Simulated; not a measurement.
Several occupations of a fluorite lattice at one composition, 3 Ta, 3 Hf; 12 O. Sites, in fractions of the cell 5.233 2.616 -2.616; 2.616 5.233 2.616; 5.233 -2.616 2.616 Å:

| cell | sites |
| --- | --- |
| all | O (0.04 0.67 0.88), O (0.12 1.00 0.62), O (0.21 0.33 0.38), O (0.29 0.67 0.12), O (0.38 1.00 0.88), O (0.46 0.33 0.62), O (0.54 0.67 0.38), O (0.62 0.00 0.12), O (0.71 0.33 0.88), O (0.79 0.67 0.62), O (0.88 0.00 0.38), O (0.96 0.33 0.12) |
| 1 | Hf (0.00 0.00 0.00), Hf (0.33 0.33 0.00), Hf (0.67 0.67 0.00), Ta (0.17 0.67 0.50), Ta (0.50 0.00 0.50), Ta (0.83 0.33 0.50) |
| 2 | Hf (0.00 0.00 0.00), Hf (0.17 0.67 0.50), Hf (0.50 0.00 0.50), Ta (0.33 0.33 0.00), Ta (0.67 0.67 0.00), Ta (0.83 0.33 0.50) |
| 3 | Hf (0.17 0.67 0.50), Hf (0.50 0.00 0.50), Hf (0.83 0.33 0.50), Ta (0.00 0.00 0.00), Ta (0.33 0.33 0.00), Ta (0.67 0.67 0.00) |

Each was relaxed without symmetry on coarser meshes and computed once more. All numbers below come from an electronic-structure code, DFT PBE, scalar-relativistic, plane waves, PAW.

Settings: cutoff 420 eV, Γ-centred mesh 7×6×6 on the computed 18-atom cell, Gaussian smearing of 0.10 eV; no spin polarisation.

Warren–Cowley parameters of the first shell of the sublattice with most elements (negative: unlike neighbours preferred):
```csv
cell,Hf-Ta
1,0.00
2,-0.22
3,0.00
```

Cells 1 and 3 are most likely one occupation up to symmetry.

Forces of up to 0.05 eV/Å remain on the final mesh.

Q: Which occupation is lowest in energy, and by how much?

A: Cell 2.
| cell | E − E(lowest) (meV/atom) | V (Å³/atom) |
| --- | --- | --- |
| 2 | 0.0 | 11.22 |
| 3 | 9.0 | 11.10 |
| 1 | 9.0 | 11.10 |

Spin–orbit coupling is left out, which can shift energies with elements as heavy as these. Spin polarisation was left out, and a magnetic state may lie lower.

Cost: 6 runs of about 2.9 core-hours in all (earlier runs that led there not counted), on Intel Xeon Processor @ 2.50GHz (Skylake/Cascade Lake) (shared hosts).